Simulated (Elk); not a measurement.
# Sc (fcc type) with the speed of light scaled

```xyz
1
Lattice="0.0000 2.3124 2.3124 2.3124 0.0000 2.3124 2.3124 2.3124 0.0000" Properties=species:S:1:pos:R:3 pbc="T T T"
Sc    0.0000    0.0000    0.0000
```

This is a prototype cell at a chosen volume, and whether it is the ground state is a separate question.

Level of theory: DFT with PBE, with spin–orbit coupling, in Elk 11.2.3 (with local patches); a Γ-centred 14×14×14 k mesh, Fermi–Dirac smearing of 0.082 eV, R·Kmax = 7.5, lmax = 8, sphere radii Sc 2.60 bohr, no spin polarisation. all-electron APW+lo with Dirac cores.

Elk's basis wasn't converged run by run.

The speed of light is multiplied by the factor in the first column at a fixed cell: 100 is the non-relativistic limit, and factors under 1 make relativity stronger than in nature. Core levels are depths below the Fermi level (valence top where gapped); d and s states are counted within 12 eV under the Fermi level. The bcc partner has the same volume and radius and a 15×15×15 mesh; energies are extrapolated to zero smearing.

```json
{"c/c0": "0.85", "N(EF), interpolated DOS (states/eV/atom)": "2.08", "Sc 2s (eV)": "470.5", "Sc 2p splitting (eV)": "6.46", "centre of filled d (eV)": "-0.70", "filled s in the sphere (e)": "0.28", "E(fcc) − E(bcc) (meV/atom)": "-55.2", "sphere electrons − Z, Sc": "-1.603"}
{"c/c0": "1", "N(EF), interpolated DOS (states/eV/atom)": "2.08", "Sc 2s (eV)": "468.6", "Sc 2p splitting (eV)": "4.64", "centre of filled d (eV)": "-0.69", "filled s in the sphere (e)": "0.28", "E(fcc) − E(bcc) (meV/atom)": "-55.8", "sphere electrons − Z, Sc": "-1.599"}
{"c/c0": "100", "N(EF), interpolated DOS (states/eV/atom)": "2.08", "Sc 2s (eV)": "463.8", "Sc 2p splitting (eV)": "0.00", "centre of filled d (eV)": "-0.69", "filled s in the sphere (e)": "?", "E(fcc) − E(bcc) (meV/atom)": "?", "sphere electrons − Z, Sc": "-1.589"}
```

(1) Fill in "filled s in the sphere (e)" for the row "100".

(2) What belongs in the row "100", column "E(fcc) − E(bcc) (meV/atom)"?

(3) One more run gave N(EF), interpolated DOS (states/eV/atom) = 2.08, Sc 2s (eV) = 465.9, Sc 2p splitting (eV) = 2.05, centre of filled d (eV) = -0.69, filled s in the sphere (e) = 0.28, E(fcc) − E(bcc) (meV/atom) = -56.6, sphere electrons − Z, Sc = -1.594. By which factor was the speed of light scaled?

(4) How does the Sc 2p splitting scale with c?

## Answers

(1) 0.27.

(2) -57.3.

(3) 1.5. The s level of the table deepens steadily as c falls, which places it among the rows.

(4) From c/c0 = 0.85 to 1 it falls from 6.46 to 4.64 eV, a power of c^-2.03. First-order theory gives c^−2, which holds well here.

Time and hardware: 8 timed runs behind this took 85 s to 1.9 min of wall time each (median 96 s), on one thread of Intel Xeon Platinum 8259CL (Skylake/Cascade Lake). Launch command: `OMP_NUM_THREADS=1 elk`. The hosts were shared with other jobs.
